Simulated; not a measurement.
Level of theory: DFT PBE, scalar-relativistic, plane waves, PAW. Settings: cutoff 420 eV, Γ-centred meshes spaced at most about 0.3 Å⁻¹ (2π included), Gaussian smearing. No spin polarisation.

All energies are static (0 K, no zero-point motion).

Question: Order these relaxed structures of Cs3InO2 by energy, lowest first, with the energy over the lowest of them.
A.

```cif
data_structure
_symmetry_space_group_name_H-M 'Amm2'
_symmetry_Int_Tables_number 38
_cell_length_a 3.7478
_cell_length_b 10.6580
_cell_length_c 11.0606
_cell_angle_alpha 90.000
_cell_angle_beta 90.000
_cell_angle_gamma 90.000
_cell_volume 441.81
loop_
_atom_site_label
_atom_site_type_symbol
_atom_site_symmetry_multiplicity
_atom_site_Wyckoff_symbol
_atom_site_fract_x
_atom_site_fract_y
_atom_site_fract_z
_atom_site_occupancy
Cs1 Cs 2 b 0.50000 0.50000 0.30789 1
Cs2 Cs 4 d 0.00000 0.33291 0.97723 1
In1 In 2 b 0.50000 0.50000 0.64332 1
O1 O 2 a 0.00000 0.50000 0.52921 1
O2 O 2 b 0.50000 0.50000 0.06512 1
```

B.

```cif
data_structure
_symmetry_space_group_name_H-M 'Imm2'
_symmetry_Int_Tables_number 44
_cell_length_a 6.5337
_cell_length_b 9.4897
_cell_length_c 7.1796
_cell_angle_alpha 90.000
_cell_angle_beta 90.000
_cell_angle_gamma 90.000
_cell_volume 445.16
loop_
_atom_site_label
_atom_site_type_symbol
_atom_site_symmetry_multiplicity
_atom_site_Wyckoff_symbol
_atom_site_fract_x
_atom_site_fract_y
_atom_site_fract_z
_atom_site_occupancy
Cs1 Cs 2 b 0.50000 0.00000 0.87251 1
Cs2 Cs 4 d 0.50000 0.24716 0.34686 1
In1 In 2 a 0.00000 0.00000 0.36842 1
O1 O 2 a 0.00000 0.00000 0.08612 1
O2 O 2 b 0.50000 0.00000 0.51589 1
```

Answer: A (0 meV/atom), B (88 meV/atom). Forms: A Amm2; B Imm2. Counting O atoms around Cs and In (those within 1.25 times the shortest such distance or 1.15 times the sum of covalent radii; a plus sign parts nearer from farther groups; a slash parts the counts of unlike sites): A has Cs 2/1+2, In 2; B has Cs 1/1+1, In 1. Both come from invented guesses. The lowest form computed isn't among them: it has space group Pm (No. 6), 35.3 Å³/atom and lies 73 meV/atom below the best shown.

Cells relaxed within their symmetry can be saddle points. Some candidate types were left out of the draw beforehand, so a known form may be missing.
